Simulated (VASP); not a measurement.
## VASP 6.6.1 run: MgZnO2

INCAR

```
NBANDS = 21
EDIFF = 1E-7
LWAVE = .FALSE.
IBRION = -1
ISMEAR = -1
SIGMA = 0.02
NELM = 120
LREAL = Auto
ENCUT = 520
PREC = Accurate
LCHARG = .FALSE.
NSW = 0
ISIF = 2
LASPH = .TRUE.
GGA = PE
```

KPOINTS

```
KPOINTS created by Atomic Simulation Environment
0
Gamma
8 8 6
0 0 0
```

POSCAR

```
Mg O  Zn
 1.0000000000000000
     2.9993138445000000    0.0205452998000000    0.0000000000000000
     0.0205452998000000    2.9993138445000000    0.0000000000000000
     0.0000000000000000    0.0000000000000000    4.2340485834999999
 Mg  O   Zn
   1   2   1
Cartesian
  0.0000000000000000  0.0000000000000000  0.0000000000000000
  0.0000000000000000  0.0000000000000000  2.1170242917500004
  1.5099295721500003  1.5099295721500003  0.0000000000000000
  1.5099295721500003  1.5099295721500003  2.1170242917500004
```

The recommended PBE PAW datasets give the neutral cell 26 valence electrons.

Command

```
mpirun -np 1 vasp_std
```

OSZICAR

```
N       E                     dE             d eps       ncg     rms          rms(c)
DAV:   1     0.189779838209E+03    0.18978E+03   -0.13515E+04  3608   0.157E+03
DAV:   2    -0.663217529227E+01   -0.19641E+03   -0.18334E+03  3738   0.356E+02
DAV:   3    -0.235102149147E+02   -0.16878E+02   -0.16733E+02  4107   0.104E+02
DAV:   4    -0.237288017024E+02   -0.21859E+00   -0.21847E+00  3874   0.119E+01
DAV:   5    -0.237301335039E+02   -0.13318E-02   -0.13318E-02  3995   0.990E-01    0.120E+01
DAV:   6    -0.204763328693E+02    0.32538E+01   -0.72964E+00  5143   0.592E+01    0.715E+00
DAV:   7    -0.205620886677E+02   -0.85756E-01   -0.16699E+00  3721   0.131E+01    0.424E+00
DAV:   8    -0.205457123991E+02    0.16376E-01   -0.23492E-01  3743   0.418E+00    0.954E-01
DAV:   9    -0.205291195562E+02    0.16593E-01   -0.39796E-02  4718   0.345E+00    0.174E-01
DAV:  10    -0.205296325257E+02   -0.51297E-03   -0.88403E-03  3618   0.718E-01    0.651E-02
DAV:  11    -0.205297384979E+02   -0.10597E-03   -0.19571E-04  3817   0.217E-01    0.112E-02
DAV:  12    -0.205297446544E+02   -0.61566E-05   -0.19879E-05  4648   0.964E-02    0.697E-03
DAV:  13    -0.205297444970E+02    0.15744E-06   -0.36795E-06  4476   0.324E-02    0.269E-03
DAV:  14    -0.205297444482E+02    0.48747E-07   -0.42809E-07  3753   0.558E-03
   1 F= -.20529744E+02 E0= -.20529744E+02  d E =-.461093E-12
```

From OUTCAR

```
k-points           NKPTS =     84   k-points in BZ     NKDIM =     84   number of bands    NBANDS=     21

   NELECT =      26.0000    total number of electrons

   dimension x,y,z NGX =    24 NGY =   24 NGZ =   32
   dimension x,y,z NGXF=    48 NGYF=   48 NGZF=   64

  energy-cutoff  :      520.00
  volume of cell :       38.09
      direct lattice vectors                 reciprocal lattice vectors
     2.999313845  0.020545300  0.000000000     0.333425235 -0.002283963  0.000000000
     0.020545300  2.999313845  0.000000000    -0.002283963  0.333425235  0.000000000
     0.000000000  0.000000000  4.234048583     0.000000000  0.000000000  0.236180568

 k-points in reciprocal lattice and weights: KPOINTS created by Atomic Simulation Env
   0.00000000  0.00000000  0.00000000       0.003
   0.12500000 -0.00000000  0.00000000       0.010
   0.25000000 -0.00000000  0.00000000       0.010
   0.37500000 -0.00000000  0.00000000       0.010
   0.50000000 -0.00000000  0.00000000       0.005
   0.12500000  0.12500000  0.00000000       0.005
   0.25000000  0.12500000  0.00000000       0.010
   0.37500000  0.12500000  0.00000000       0.010
   ...

 E-fermi :   4.1192

 k-point     1 :       0.0000    0.0000    0.0000
  band No.  band energies     occupation
      1     -14.9878      2.00000
      2     -13.4378      2.00000
      3      -1.8839      2.00000
      4      -1.6297      2.00000
      5      -1.1169      2.00000
      6      -1.1158      2.00000
      7      -1.0554      2.00000
      8      -0.8058      2.00000
      9       0.8197      2.00000
     10       0.9342      2.00000
     11       2.3072      2.00000
     12       2.3082      2.00000
     13       2.3538      2.00000
     14       5.2711      0.00000
     15      10.6247      0.00000
     16      12.9223      0.00000
     17      14.8826      0.00000
     18      19.7112      0.00000
     19      19.7837      0.00000
     20      19.8131      0.00000
     21      20.0769      0.00000

 k-point     2 :       0.1250   -0.0000    0.0000
  band No.  band energies     occupation
      1     -14.8732      2.00000
      2     -13.4188      2.00000
      3      -1.8900      2.00000
      4      -1.7056      2.00000
      5      -1.3218      2.00000
      6      -1.1112      2.00000
      7      -0.9977      2.00000
      8      -0.9249      2.00000
      9       0.5879      2.00000
     10       1.1642      2.00000
     11       1.6295      2.00000
     12       2.2313      2.00000
     13       2.4357      2.00000
     14       6.1317      0.00000
     15      11.0814      0.00000
     16      13.1498      0.00000
     17      14.7572      0.00000
     18      18.0706      0.00000
     19      18.9372      0.00000
     20      19.6231      0.00000
     21      19.9759      0.00000

 ...

  Total        1.6853434      1.6853434      1.6456168     -0.2736754      0.0000000      0.0000000
  in kB       70.8956682     70.8956682     69.2245294    -11.5124322      0.0000000      0.0000000
  external PRESSURE =      70.3386219 kB  Pullay stress =       0.0000000 kB

 POSITION                                       TOTAL-FORCE (eV/Angst)
 -----------------------------------------------------------------------------------
      0.00000      0.00000      0.00000         0.000000      0.000000      0.000000
      0.00000      0.00000      2.11702         0.000000      0.000000      0.000000
      1.50993      1.50993      0.00000         0.000000      0.000000      0.000000
      1.50993      1.50993      2.11702        -0.000000      0.000000      0.000000
 -----------------------------------------------------------------------------------
    total drift:                                0.000000     -0.000000     -0.000000

  FREE ENERGIE OF THE ION-ELECTRON SYSTEM (eV)
  ---------------------------------------------------
  free  energy   TOTEN  =       -20.5297444482 eV

  energy  without entropy=      -20.5297444482  energy(sigma->0) =      -20.52974445
```

It converged. Results: gap between bands v and c on the k mesh 1.62 eV; least direct gap on the k mesh 2.92 eV; pressure 7.0 GPa. Band v is the last that the valence electrons fill when counted band by band, and c is the next.

On sound settings PBE gives a gap of 1.62 eV on its mesh and a pressure of 7.0 GPa for the intended cell.

The run took about 2.1 min on one core of a shared host (Intel Xeon Platinum 8488C) and held 0.18 GiB at most.
